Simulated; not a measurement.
Theory: DFT PBE, scalar-relativistic, plane waves, PAW. Settings: cutoff 420 eV, Γ-centred meshes spaced at most about 0.3 Å⁻¹, and about 0.25 Å⁻¹ or finer for metals (2π included), Gaussian smearing. No spin polarisation.

Temperature and zero-point effects are left out.

Question: Which of these relaxed structures of SnO₃ is the lowest in energy?
A.

```cif
data_structure
_symmetry_space_group_name_H-M 'P6_3/mmc'
_symmetry_Int_Tables_number 194
_cell_length_a 3.6787
_cell_length_b 3.6787
_cell_length_c 7.9122
_cell_angle_alpha 90.000
_cell_angle_beta 90.000
_cell_angle_gamma 120.000
_cell_volume 92.73
loop_
_atom_site_label
_atom_site_type_symbol
_atom_site_symmetry_multiplicity
_atom_site_Wyckoff_symbol
_atom_site_fract_x
_atom_site_fract_y
_atom_site_fract_z
_atom_site_occupancy
Sn1 Sn 2 c 0.33333 0.66667 0.25000 1
O1 O 2 b 0.00000 0.00000 0.25000 1
O2 O 4 f 0.33333 0.66667 0.50775 1
```

B.

```cif
data_structure
_symmetry_space_group_name_H-M 'Pm-3m'
_symmetry_Int_Tables_number 221
_cell_length_a 3.4265
_cell_length_b 3.4265
_cell_length_c 3.4265
_cell_angle_alpha 90.000
_cell_angle_beta 90.000
_cell_angle_gamma 90.000
_cell_volume 40.23
loop_
_atom_site_label
_atom_site_type_symbol
_atom_site_symmetry_multiplicity
_atom_site_Wyckoff_symbol
_atom_site_fract_x
_atom_site_fract_y
_atom_site_fract_z
_atom_site_occupancy
Sn1 Sn 1 a 0.00000 0.00000 0.00000 1
O1 O 3 c 0.00000 0.50000 0.50000 1
```

Answer: A. The other, B, lies 0.68 eV/atom higher. Forms: A P6_3/mmc; B Pm-3m. Counting O atoms around Sn (those within 1.25 times the shortest such distance or 1.15 times the sum of covalent radii; the shortest distance is added where it is long for a bond): A has Sn 5; B has Sn 12 from 2.4 Å. Both come from invented guesses.

Cells relaxed within their symmetry can be saddle points. Some structure types and database cells were kept out of the candidates from the start, so a known form may be missing.
